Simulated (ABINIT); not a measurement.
CuO:

```xyz
4
Lattice="3.1755 0.0000 0.0000 0.0000 3.1755 0.0000 0.0000 0.0000 4.6495" Properties=species:S:1:pos:R:3 pbc="T T T"
Cu    0.0000    0.0000    0.0000
Cu    1.5877    1.5877    0.0000
O     1.5877    0.0000    1.2414
O     0.0000    1.5877    3.4081
```

The cell was built by a generator and needn't be a form met in nature.

| Property | Result |
| --- | --- |
| Program | ABINIT 10.8.3 (patched build) |
| Task | single point |
| Functional | PBE |
| Potentials or basis | JTH PAW PBE v2.0 |
| Cutoff | 707 eV |
| k mesh | 8 × 8 × 6 |
| Occupations | fermi-dirac, width 0.05 eV |
| Spin | no spin polarisation |

On this cell: pressure 16.8 GPa; largest force 0.864 eV/Å; band gap on the k mesh none (metal or under the smearing width).

The same run follows on a disturbed copy (atoms moved at random, drawn with an rms of 0.05 Å):

```
Cu O
1.0
     3.17550    0.00000    0.00000
     0.00000    3.17550    0.00000
     0.00000    0.00000    4.64953
Cu O
2 2
Cartesian
  -0.0062 0.0030 -0.0212
  1.5866 1.6110 0.0083
  1.6052 -0.0124 1.2444
  -0.0069 1.5888 3.3708
```

Task: What does the disturbed cell give?

Result: The energy (extrapolated to zero smearing) moves by +10.9 meV/atom; pressure 15.2 GPa; largest force 1.163 eV/Å; band gap on the k mesh none (metal or under the smearing width).

Forces on the atoms (eV/Å):
```
Cu   0.110  0.194 -0.250
Cu  -0.053 -0.341  0.079
O   -0.067  0.117 -0.992
O    0.009  0.030  1.163
```

Stress tensor (GPa, compression positive):
```
 28.12   0.03  -0.26
  0.03  27.83   0.33
 -0.26   0.33 -10.27
```

Caveats: the run has no spin polarisation; semilocal functionals often make such compounds metallic where correlation or magnetic order opens a gap, which also shifts bond lengths; so large a pressure means that the cell lies far from this level's equilibrium, or that cutoff or potentials fall short (some runs).

Of two timed runs behind this (PBE single point; inputs of 4 atoms), the shorter took 57 s of wall time and the longer 3.5 min, on 4 MPI ranks of Arm Neoverse V2. Launch command: `mpirun --bind-to none -np 4 abinit run.abi > log 2>&1`. The hosts were shared with other jobs.
